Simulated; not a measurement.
Ga3BSb4 as one 8-atom ordering on the zincblende lattice, 8 atoms and 102 valence electrons in a cell of about 207 Å³, was run 6 times, each time on 4 threads of Arm Neoverse V1 (shared host).

| run | k mesh | irreducible k | cutoff (eV) | plane waves | bands | SCF iterations | wall time | peak host memory (GiB) |
| --- | --- | --- | --- | --- | --- | --- | --- | --- |
| relaxation, PBE | 4×4×4 | 10 | 420 | 4139 | 62 | 40 | 17 s | 0.62 |
| relaxation, r2SCAN | 4×4×4 | 10 | 500 | 5257 | 62 | 40 | 36 s | 0.97 |
| bands, PBE | 4×4×4 | 10 | 420 | 3959 | 57 | 7 | 15 s | 0.8 |
| single point, r2SCAN | 4×4×4 | 10 | 500 | 5257 | 57 | 7 | 8.4 s | 0.92 |
| single point, HSE06 | 4×4×4 | 10 | 420 | 3959 | 57 | 24 | 3 min | 4.3 |
| single point, PBE+SOC | 4×4×4 | 10 | 420 | 3959 | 114 | 9 | 39 s | 2.1 |

The slowest run (single point, HSE06) took about 21 times as long as the quickest (single point, r2SCAN).

Only the levels marked +SOC include spin-orbit coupling.
